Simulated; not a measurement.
## CaH₂O₂: from a trial structure to a relaxed crystal

Method: DFT PBE, scalar-relativistic, plane waves, PAW. Cutoff 420 eV, Γ-centred k mesh, Gaussian smearing, no spin polarisation in the final step.

CaH₂O₂ was placed on the sites of a reported CaSi2Ni2 cell (I4/mmm, No. 139), with H in place of Si, O in place of Ni, at a guessed volume.

```yaml
crystal:
  lattice:
    - [-1.79593, 1.79593, 4.35672]
    - [1.79593, -1.79593, 4.35672]
    - [1.79593, 1.79593, -4.35672]
  atoms:
    - { symbol: Ca, position: [0.00000, 0.00000, 0.00000] }
    - { symbol: H, position: [0.37110, 0.37110, 0.00000] }
    - { symbol: H, position: [0.62890, 0.62890, 0.00000] }
    - { symbol: O, position: [0.25000, 0.75000, 0.50000] }
    - { symbol: O, position: [0.75000, 0.25000, 0.50000] }
```

Cell and atoms relax at zero pressure; the relaxation can't lower the symmetry of the start. After a coarse first stage the cell is made exact in the group found at 0.06 Å.

The zero of energy is the elements' standard structures at the same level (H₂, O₂ as molecules); no fitted shifts are applied.

What does it relax into?

It keeps I4/mmm (No. 139), but not the shape of the type it started on. Conventional cell: a = 3.526 Å, c = 6.838 Å. Ca is coordinated by 2 H at 2.06 Å (next O at 2.46 Å); H has 4 O at 1.80 Å and 1 Ca at 2.06 Å; O has 4 H at 1.80 Å.

```cif
data_structure
_symmetry_space_group_name_H-M 'I4/mmm'
_symmetry_Int_Tables_number 139
_cell_length_a 3.5256
_cell_length_b 3.5256
_cell_length_c 6.8378
_cell_angle_alpha 90.000
_cell_angle_beta 90.000
_cell_angle_gamma 90.000
_cell_volume 85.00
loop_
_atom_site_label
_atom_site_type_symbol
_atom_site_symmetry_multiplicity
_atom_site_Wyckoff_symbol
_atom_site_fract_x
_atom_site_fract_y
_atom_site_fract_z
_atom_site_occupancy
Ca1 Ca 2 a 0.00000 0.00000 0.00000 1
H1 H 4 e 0.00000 0.00000 0.30145 1
O1 O 4 d 0.50000 0.00000 0.25000 1
```

What are its volume, energy, density and gap?

The volume per atom is 8.50 Å³. The density is 2.90 g/cm³. The energy over the elements is -0.55 eV/atom. The gap on the 14×14×14 mesh is 0 eV (a metal).

The final run used a 14×14×14 mesh on its 5-atom cell and 0.10 eV smearing. The k mesh leaves about 4 meV/atom of noise in metals. A structure relaxed within its symmetry needn't be a true minimum. The steps took about 2.1 core-minutes in all.